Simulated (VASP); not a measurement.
Wanted: the native input for a VASP 6.6.1 run.

- Task: single point
- Functional: PBE
- Potentials or basis: VASP PAW PBE potentials, release 64 (Ga_d, As)
- Cutoff: 520 eV
- k mesh: 12 × 12 × 1
- Occupations: gaussian, width 0.02 eV
- Spin: no spin polarisation
- Dipole correction: yes
- Further INCAR settings: ALGO = Normal; EDIFF = 1e-06; NBANDS = 16

The structure of GaAs lies in POSCAR:

```
GaAs
1.0
    4.0443254436      0.0000000028      0.0000000000
   -2.0221627242      3.5024885739      0.0000000000
    0.0000000000      0.0000000000     25.0628818000
Ga As
1 1
Direct
    0.3333333333      0.6666666667      0.2877081879
    0.6666666667      0.3333333333      0.3107864354
```

The cell was built by a generator and needn't be a form met in nature.

The cell isn't the ideal one: species swapped into a sheet of the buckled-honeycomb type.

The input as run:

INCAR

```
SYSTEM = GaAs
ALGO     = Normal         ! electronic algorithm
DIPOL    = 0.5 0.5 0.299
EDIFF    = 1E-6           ! SCF threshold, eV
ENCUT    = 520            ! plane-wave cutoff, eV
GGA      = PE             ! functional
IDIPOL   = 3            
ISIF     = 2              ! what is computed and relaxed
ISMEAR   = 0              ! smearing method
LASPH    = .True.         ! aspherical terms in the spheres
LCHARG   = .False.        ! write CHGCAR
LDIPOL   = .True.       
LREAL    = .False.        ! projectors in reciprocal space
LWAVE    = .False.        ! write WAVECAR
NBANDS   = 16             ! bands
NELM     = 100            ! most SCF steps
PREC     = Accurate       ! precision mode
SIGMA    = 0.02           ! smearing width, eV
```

KPOINTS

```
k-points
0
Gamma
  12 12 1
  0 0 0
```

Potentials or basis: VASP PAW PBE potentials, release 64 (Ga_d, As).

Command:

```bash
$ cat potpaw_PBE.64/Ga_d/POTCAR potpaw_PBE.64/As/POTCAR > POTCAR
$ mpirun -np 1 vasp_std > vasp.out
```

Results of the run:

```
Largest force          : 0.013 eV/Å
Band gap on the k mesh : 1.10 eV, indirect (least direct gap 1.23 eV)
```

Wall time 110 s on 1 thread of Intel(R) Xeon(R) 6975P-C (Granite Rapids), with other jobs on the host, peak memory 0.45 GiB.
